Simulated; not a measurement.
**CoCl2, rutile type: one geometry, two states**

Aim: solve CoCl2, rutile type (a borrowed structure type, volume estimated) from each of its saved states, at one geometry and mesh, and see which is lowest and how they differ.

Method: DFT, PBE, with U_eff = 3.54 eV on Co d, plane waves, PAW.

### 1 The cell

It takes space group P4_2/mnm (No. 136, tetragonal). Conventional cell: a = 5.780 Å, b = 5.780 Å, c = 3.799 Å, α = 90.00°, β = 90.00°, γ = 90.00°. Around Co (site symmetry mmm) lie 6 Cl at 2.48 Å. Around Cl (site symmetry m2m) lie 3 Co at 2.48 Å.

In its conventional cell, by symmetry (the run takes the cell typed in the input):

```cif
data_structure
_symmetry_space_group_name_H-M 'P4_2/mnm'
_symmetry_Int_Tables_number 136
_cell_length_a 5.7797
_cell_length_b 5.7797
_cell_length_c 3.7993
_cell_angle_alpha 90.000
_cell_angle_beta 90.000
_cell_angle_gamma 90.000
_cell_volume 126.91
loop_
_atom_site_label
_atom_site_type_symbol
_atom_site_symmetry_multiplicity
_atom_site_Wyckoff_symbol
_atom_site_fract_x
_atom_site_fract_y
_atom_site_fract_z
_atom_site_occupancy
Co1 Co 2 a 0.00000 0.00000 0.00000 1
Cl1 Cl 4 f 0.30400 0.30400 0.00000 1
```

The states: A, Co1 up, Co2 down (collinear spin); B, Co1 up, Co2 up (collinear spin). Each run reads its own saved solution as saved_state.

### 2 State A: the run

input.yaml

```yaml
crystal:
  lattice:
    - [5.77967318, 0.0, 0.0]
    - [0.0, 5.77967318, 0.0]
    - [0.0, 0.0, 3.79927785]
  atoms:
    - { symbol: Co, position: [0.0, 0.0, 0.0], spin: 3.0 }
    - { symbol: Co, position: [0.5, 0.5, 0.5], spin: -3.0 }
    - { symbol: Cl, position: [0.304, 0.304, 0.0] }
    - { symbol: Cl, position: [0.696, 0.696, 0.0] }
    - { symbol: Cl, position: [0.804, 0.196, 0.5] }
    - { symbol: Cl, position: [0.196, 0.804, 0.5] }
kpoints:
  mp_grid: { grid: [4, 4, 6], shift: [0, 0, 0] }
  band_path:
    path:
      - [0.0, 0.0, 0.0]
      - [0.0, 0.5, 0.0]
      - [0.5, 0.5, 0.0]
      - [0.0, 0.0, 0.0]
      - [0.0, 0.0, 0.5]
      - [0.0, 0.5, 0.5]
      - [0.5, 0.5, 0.5]
      - [0.0, 0.0, 0.5]
      - [0.0, 0.5, 0.0]
      - [0.0, 0.5, 0.5]
      - [0.5, 0.5, 0.0]
    npoints: 6
magnetization:
  spin_polarized: true
scf:
  occupations: { method: fermi_dirac, width: 0.0667 }
  lower_state_search: "off"
  max_iter: 200
hamiltonian:
  pseudopotentials: { kind: paw }
  xc: pbe
  hubbard:
    projectors: all-electron-ortho-atomic
    sites: [{ species: Co, l: d, u_eff: 3.54 }]
basis:
  ecutwfc: 420
  fft_grid_basis: typed
output:
  forces: true
  stress: true
  eigenvalues: true
  bader: true
  populations: true
  elf: true
  write_potential: true
  volumetric_format: npy
  dos:
    e_range: [-12, 8]
    de: 0.05
    projected: { site_lists: { Cl: [Cl], Co: [Co] } }
checkpoint:
  read: saved_state
```

Log, cut to the lines that bear on the results:

```text
Warning: checkpoint.read: basis.xc_grid differs: saved 1, current 2 (points along each axis for each point of the dense box; where the key is left out runs that use forces, runs that use the stress, dielectric runs by a finite field, finite-displacement phonons, runs of [...]
Warning: RAYON_NUM_THREADS=1 ignored (pool sized by the plan → 1); use --threads N
Co: projections on atomic orbitals take those of the free atom [Ne] 3s2 3p6 3d7 4s2, of charge +0.00 (hamiltonian.pseudopotentials.projection_atoms); the dataset's partial waves leave at most 1.4e-6 of an orbital's norm unspanned inside its sphere
Cl: projections on atomic orbitals take those of the free atom [Ne] 3s2 3p5, of charge +0.00 (hamiltonian.pseudopotentials.projection_atoms); the dataset's partial waves leave at most 2.1e-7 of an orbital's norm unspanned inside its sphere
[...]
Pseudopotentials: kind: paw
Pseudopotential: Co, paw, valence charge 17, recommended cutoff 420 eV (normal), Co.paw
Pseudopotential: Cl, paw, valence charge 7, recommended cutoff 420 eV (normal), Cl.paw
Functional definition: PBE
[...]
Crystal: 6 atoms, lattice volume = 126.913 Å³
Basis set: ecut = 420 eV, 2481 PW (Γ), exchange–correlation on 80×80×54 points (8 copies of the dense FFT grid, shifted against one another)
Bands: 41, of which v1, the nominal top of the filled ones, is band 31 counted from 1 (30 counted from 0)
Symmetry: 8 space group operations
Space group: Cmmm (ITA 65), of the structure as read, at distance tolerance 5.0e-5 Å
[...]
Per-site moments (μB) at R_I (Å): [(2.6314874289951917, 1.0249810015339), (-2.631485630548818, 1.0249810015339003), (-0.026484362447636106, 1.0249810015339), (-0.02648436244763643, 1.0249810015339003), (0.02648356035981409, 1.0249810015339003), (0.02648356035981401, 1.0249810015339003)]
Free energy (F): -14572.004661 eV
[...]
E sigma→0 (E₀):  -14572.004661 eV
Fermi energy:    5.428505 eV
[...]
--- Forces (eV/Å), atoms counted from 1 ---
  atom   1  Co     0.00000000     0.00000000     0.00000000
  atom   2  Co     0.00000000    -0.00000000    -0.00000000
  atom   3  Cl     0.06300879     0.06300879     0.00000000
  atom   4  Cl    -0.06300879    -0.06300879    -0.00000000
  atom   5  Cl     0.06300746    -0.06300746     0.00000000
  atom   6  Cl    -0.06300746     0.06300746    -0.00000000
[...]
--- Stress (GPa, compression-positive) ---
       -0.253076       0.000003       0.000000
        0.000003      -0.253076       0.000000
        0.000000       0.000000      -1.852947
  P = ⅓ Tr σ = -0.7864 GPa (-7.864 kbar)
--- Band table (eV; the first three rows and the last of 56) ---
[...]
Occupation matrices written to <dir>
--- Löwdin populations: 6 sites ---
  site symbol       q [e]    m [muB]
     0     Co     15.8564     2.6642
     1     Co     15.8564    -2.6642
     2     Cl      7.4993    -0.0415
     3     Cl      7.4993    -0.0415
     4     Cl      7.4993     0.0415
     5     Cl      7.4993     0.0415
  spilling = 0.004676 (of n_electrons = 62.000000)
--- Bader charges: 6 sites ---
  site symbol  charge [e]  shift [e]    m [muB]
     0     Co      1.2066     0.0053     2.6729
     1     Co      1.2066     0.0053    -2.6729
     2     Cl     -0.6033     0.0027    -0.0332
     3     Cl     -0.6033     0.0027    -0.0332
     4     Cl     -0.6033     0.0027     0.0332
     5     Cl     -0.6033     0.0027     0.0332
  estimated error of the sums over rays = 1.7e-4 e
```

Wall time 73 s (1 thread of an x86-64 CPU, shared host); peak memory 0.79 GiB.

### 3 State A: levels and charges

Counts of states in windows (eV from the Fermi level; tetrahedra), total and projected:

| from | to | total | up | down | Cl p | Co s | Co d |
| --- | --- | --- | --- | --- | --- | --- | --- |
| -7.0 | -6.0 | 3.25 | 1.62 | 1.62 | 0.82 | 0.08 | 2.32 |
| -6.0 | -5.0 | 6.32 | 3.16 | 3.16 | 2.26 | 0.32 | 3.66 |
| -5.0 | -4.0 | 5.75 | 2.88 | 2.88 | 2.51 | 0.20 | 2.94 |
| -4.0 | -3.0 | 8.40 | 4.20 | 4.20 | 5.56 | 0.08 | 2.61 |
| -3.0 | -2.0 | 7.42 | 3.71 | 3.71 | 5.29 | 0.06 | 1.97 |
| -2.0 | -1.0 | 6.85 | 3.43 | 3.43 | 5.77 | 0.01 | 1.03 |
| -1.0 | 0.0 | 0.00 | 0.00 | 0.00 | 0.00 | 0.00 | 0.00 |
| 0.0 | 1.0 | 0.00 | 0.00 | 0.00 | 0.00 | 0.00 | 0.00 |
| 1.0 | 2.0 | 5.08 | 2.54 | 2.54 | 0.46 | 0.04 | 4.46 |
| 2.0 | 3.0 | 0.92 | 0.46 | 0.46 | 0.15 | 0.00 | 0.74 |
| 3.0 | 4.0 | 0.17 | 0.08 | 0.08 | 0.02 | 0.10 | 0.00 |
| 4.0 | 5.0 | 1.75 | 0.88 | 0.88 | 0.33 | 1.00 | 0.03 |

On the mesh the valence top lies at -1.25 eV and the conduction bottom at 1.30 eV on this scale.

By element, from the tables in the log (a charge is positive for electrons lost):

```
element  atoms  Bader charge (e)  Bader volume (Å³)  Löwdin charge (e)  Bader moment, size (μB)
     Co      2             +1.21               11.5              +1.14                     2.67
     Cl      4             -0.60               26.0              -0.50                     0.03
```

The Löwdin projection spills 0.5 % of the electrons and depends on the orbitals chosen; where it disagrees with Bader's partition, neither is an observable.

Occupation eigenvalues of the Hubbard shells:

```
atom  shell  spin               eigenvalues
 Co1      d    up  0.99 1.00 1.00 1.00 1.00
 Co1      d  down  0.04 0.14 0.15 0.99 0.99
 Co2      d    up  0.04 0.14 0.15 0.99 0.99
 Co2      d  down  0.99 1.00 1.00 1.00 1.00
```

The main site moments: Co1 up, Co2 down.

### 4 Run from state B

Edit input.yaml of step 2 so:

```diff
@@ -7,3 +7,3 @@
     - { symbol: Co, position: [0.0, 0.0, 0.0], spin: 3.0 }
-    - { symbol: Co, position: [0.5, 0.5, 0.5], spin: -3.0 }
+    - { symbol: Co, position: [0.5, 0.5, 0.5], spin: 3.0 }
     - { symbol: Cl, position: [0.304, 0.304, 0.0] }
@@ -14,16 +14,2 @@
   mp_grid: { grid: [4, 4, 6], shift: [0, 0, 0] }
-  band_path:
-    path:
-      - [0.0, 0.0, 0.0]
-      - [0.0, 0.5, 0.0]
-      - [0.5, 0.5, 0.0]
-      - [0.0, 0.0, 0.0]
-      - [0.0, 0.0, 0.5]
-      - [0.0, 0.5, 0.5]
-      - [0.5, 0.5, 0.5]
-      - [0.0, 0.0, 0.5]
-      - [0.0, 0.5, 0.0]
-      - [0.0, 0.5, 0.5]
-      - [0.5, 0.5, 0.0]
-    npoints: 6
 magnetization:
```

Log, cut to the lines that bear on the results:

```text
Warning: checkpoint.read: basis.xc_grid differs: saved 1, current 2 (points along each axis for each point of the dense box; where the key is left out runs that use forces, runs that use the stress, dielectric runs by a finite field, finite-displacement phonons, runs of [...]
Warning: RAYON_NUM_THREADS=1 ignored (pool sized by the plan → 1); use --threads N
Co: projections on atomic orbitals take those of the free atom [Ne] 3s2 3p6 3d7 4s2, of charge +0.00 (hamiltonian.pseudopotentials.projection_atoms); the dataset's partial waves leave at most 1.4e-6 of an orbital's norm unspanned inside its sphere
Cl: projections on atomic orbitals take those of the free atom [Ne] 3s2 3p5, of charge +0.00 (hamiltonian.pseudopotentials.projection_atoms); the dataset's partial waves leave at most 2.1e-7 of an orbital's norm unspanned inside its sphere
[...]
[... 2 set-up lines as earlier in the session ...]
[...]
  atom   4  Cl    -0.06233166    -0.06233166    -0.00000000
  atom   5  Cl     0.06233166    -0.06233166     0.00000000
  atom   6  Cl    -0.06233166     0.06233166     0.00000000
[...]
--- Stress (GPa, compression-positive) ---
       -0.037622       0.000000       0.000000
        0.000000      -0.037622       0.000000
        0.000000       0.000000      -1.355055
  P = ⅓ Tr σ = -0.4768 GPa (-4.768 kbar)
--- Band table (eV; the first three rows and the last of 48) ---
[...]
Occupation matrices written to <dir>
--- Löwdin populations: 6 sites ---
  site symbol       q [e]    m [muB]
     0     Co     15.8419     2.6967
     1     Co     15.8419     2.6967
     2     Cl      7.5058     0.1474
     3     Cl      7.5058     0.1474
     4     Cl      7.5058     0.1474
     5     Cl      7.5058     0.1474
  spilling = 0.004722 (of n_electrons = 62.000000)
--- Bader charges: 6 sites ---
  site symbol  charge [e]  shift [e]    m [muB]
     0     Co      1.2172     0.0053     2.7181
     1     Co      1.2172     0.0053     2.7181
     2     Cl     -0.6086     0.0027     0.1410
     3     Cl     -0.6086     0.0027     0.1410
     4     Cl     -0.6086     0.0027     0.1410
     5     Cl     -0.6086     0.0027     0.1410
  estimated error of the sums over rays = 1.7e-4 e
```

It took 60 s on 1 thread of an x86-64 CPU, shared host; peak memory 0.54 GiB.

### 5 What state B looks like

Counts of states in windows (eV from the Fermi level; tetrahedra), total and projected:

| from | to | total | up | down | Cl p | Co s | Co d |
| --- | --- | --- | --- | --- | --- | --- | --- |
| -7.0 | -6.0 | 3.96 | 3.93 | 0.03 | 0.86 | 0.07 | 3.00 |
| -6.0 | -5.0 | 5.63 | 4.10 | 1.54 | 2.19 | 0.34 | 3.02 |
| -5.0 | -4.0 | 6.04 | 3.89 | 2.15 | 2.53 | 0.19 | 3.23 |
| -4.0 | -3.0 | 8.56 | 3.03 | 5.54 | 5.77 | 0.10 | 2.54 |
| -3.0 | -2.0 | 7.59 | 3.26 | 4.34 | 5.40 | 0.05 | 2.03 |
| -2.0 | -1.0 | 6.20 | 3.80 | 2.39 | 5.48 | 0.01 | 0.67 |
| -1.0 | 0.0 | 0.00 | 0.00 | 0.00 | 0.00 | 0.00 | 0.00 |
| 0.0 | 1.0 | 0.00 | 0.00 | 0.00 | 0.00 | 0.00 | 0.00 |
| 1.0 | 2.0 | 4.24 | 0.00 | 4.24 | 0.26 | 0.02 | 3.86 |
| 2.0 | 3.0 | 1.76 | 0.00 | 1.76 | 0.32 | 0.01 | 1.39 |
| 3.0 | 4.0 | 0.20 | 0.17 | 0.03 | 0.03 | 0.12 | 0.00 |
| 4.0 | 5.0 | 1.69 | 1.28 | 0.41 | 0.31 | 0.98 | 0.01 |

On the mesh the valence top lies at -1.04 eV and the conduction bottom at 1.06 eV on this scale.

Gathered by element (positive charge: electrons given up):

| element | atoms | Bader charge (e) | Bader volume (Å³) | Löwdin charge (e) | Bader moment, size (μB) |
| --- | --- | --- | --- | --- | --- |
| Co | 2 | +1.22 | 11.5 | +1.16 | 2.72 |
| Cl | 4 | -0.61 | 26.0 | -0.51 | 0.14 |

The Löwdin projection spills 0.5 % of the electrons and depends on the orbitals chosen; where it disagrees with Bader's partition, neither is an observable.

Eigenvalues of the corrected shells' occupation matrices:

| atom | shell | spin | eigenvalues |
| --- | --- | --- | --- |
| Co1 | d | up | 1.00 1.00 1.00 1.00 1.00 |
| Co1 | d | down | 0.04 0.13 0.14 0.99 0.99 |
| Co2 | d | up | 1.00 1.00 1.00 1.00 1.00 |
| Co2 | d | down | 0.04 0.13 0.14 0.99 0.99 |

The main site moments: Co1 up, Co2 up.

### 6 Results

```
state  free energy (meV/atom)  largest site moment (μB)  size of the net moment (μB/cell)  gap (eV)  pressure (GPa)  largest force (eV/Å)  SCF cycles
    A                     0.0                      2.67                              0.00      2.55            -0.8                  0.09          11
    B                    11.4                      2.72                              6.00      2.10            -0.5                  0.09          10
```

What this shows: State A lies lowest, 11.4 meV per atom under state B. Every run converged, so convergence alone does not show that a state is the lowest.

Keep in mind: gaps of Fe, Co and Ni magnets come out low on these datasets.
